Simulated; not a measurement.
# Phonons of ThIn₃ in the AuCu3-type structure

Computed with an electronic-structure code (plane waves, PAW, 500 eV cutoff): r²SCAN, scalar-relativistic, no spin polarisation, Gaussian smearing of 0.15 eV. The datasets are the program's generated set soft_2.

```
Th In
1.0
     4.86735    0.00000    0.00000
     0.00000    4.86735    0.00000
     0.00000    0.00000    4.86735
Th In
1 3
Direct
  0.00000 0.00000 0.00000
  0.00000 0.50000 0.50000
  0.50000 0.50000 0.00000
  0.50000 0.00000 0.50000
```

The start was a prototype's sites filled with these elements; the Crystallography Open Database holds the compound in this structure.

Force constants come from finite displacements in a 2×2×2 supercell (the unit cell's 8×8×8 k-mesh, folded to it); the long-range dipole term is not included. Points in reciprocal vectors of this cell: Γ = (0.000, 0.000, 0.000), X = (0.000, 0.500, 0.000), M = (0.500, 0.500, 0.000), R = (0.500, 0.500, 0.500).

Frequencies at the named points (cm⁻¹, imaginary ones negative):
```tsv
point	ω (cm⁻¹)
Γ	0 0 0 58 58 58 86 86 86 116 116 116
X	49 49 56 56 68 73 90 90 90 94 103 103
M	43 56 56 64 66 76 77 88 88 101 106 106
R	40 40 53 53 53 77 77 77 85 118 118 118
```

Task: Is the structure dynamically stable along this path, and where does the spectrum end?

Result: Yes: no branch is imaginary beyond numerical noise. The highest frequency is 118 cm⁻¹, at R. Points that don't fit the supercell are interpolated.

Task: What does the harmonic approximation give for the vibrational free energy, entropy and heat capacity?

Result: Zero-point energy 14.1 meV/atom.
| T (K) | F_vib (meV/atom) | S (J/K per mole of atoms) | C_V (J/K per mole of atoms) |
| --- | --- | --- | --- |
| 100 | 2.3 | 25.4 | 22.4 |
| 200 | -33.4 | 41.7 | 24.3 |
| 300 | -82.1 | 51.6 | 24.6 |
| 400 | -139.5 | 58.8 | 24.8 |
| 500 | -203.3 | 64.3 | 24.8 |
| 600 | -272.4 | 68.8 | 24.9 |
| 700 | -345.7 | 72.7 | 24.9 |
| 800 | -422.8 | 76.0 | 24.9 |
| 900 | -503.1 | 78.9 | 24.9 |
| 1000 | -586.2 | 81.5 | 24.9 |

The highest mode, 118 cm⁻¹, is worth 170 K. At 300 K the heat capacity has reached 99 % of the classical limit 3R = 24.9 J/K per mole of atoms, since all modes lie under k_BT.

The crystal is a metal or nearly so; low and unstable modes depend on mesh and smearing.

Cost: 14 min on 4 threads of Intel(R) Xeon(R) Platinum 8259CL CPU @ 2.50GHz (Skylake/Cascade Lake), with other jobs on the host, peak memory 7.1 GiB.

Scalar-relativistic only: spin–orbit splittings of the heavy atoms' levels are missing.
